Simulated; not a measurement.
Competing defect configurations in wurtzite ZnO, charge +2

Calculated with an electronic-structure code (density functional theory, PAW, plane waves); no spin–orbit coupling unless a column names it. Supercell Zn97O96, charge +2, a = 12.920 Å, b = 16.783 Å, c = 10.429 Å, α = 90.00°, β = 90.00°, γ = 90.00°, the single k point (¼, ¼, ¼) without its symmetry partners. All starts hold the same atoms, so total energies compare directly. Each was relaxed with PBEsol in a fixed cell; other functionals are single points on PBEsol atoms.

Starts (places in fractions of the cell):
- start 1: Zn started in the widest void at (0.625, 0.500, 0.594)
- start 2: Zn started at a second open point at (0.566, 0.526, 0.594)

Which start is likely to end lowest, and by about how much?

All starts ended in one structure, by their energies and neighbours.

```tsv
start	PBEsol energy above the lowest (eV)	HSE06 energy above the lowest (eV)	moment (μB; PBEsol, HSE06)	nearest atoms at the end (Å)
start 1	0.00	0.00	0 (no spin)	O 2.02, O 2.02, O 2.02, O 2.35
start 2	0.00	0.00	0 (no spin)	O 2.02, O 2.02, O 2.02, O 2.34
```

Nearest atoms count from the first placed atom, else from the first vacant site. Each end is a point of small forces, not tested as a minimum, and a lower structure may exist that no start reached.

Wall-clock times with 193 atoms in the input: PBEsol relaxation (2 runs), 12 to 21 s each; HSE06 single point (2 runs), 4 min each. They ran on one NVIDIA GB200 GPU, with 8 threads of Arm Neoverse V2. The times give a sense of scale, and aren't a controlled comparison. The hosts were shared, so the times are rough. The program was a development build.
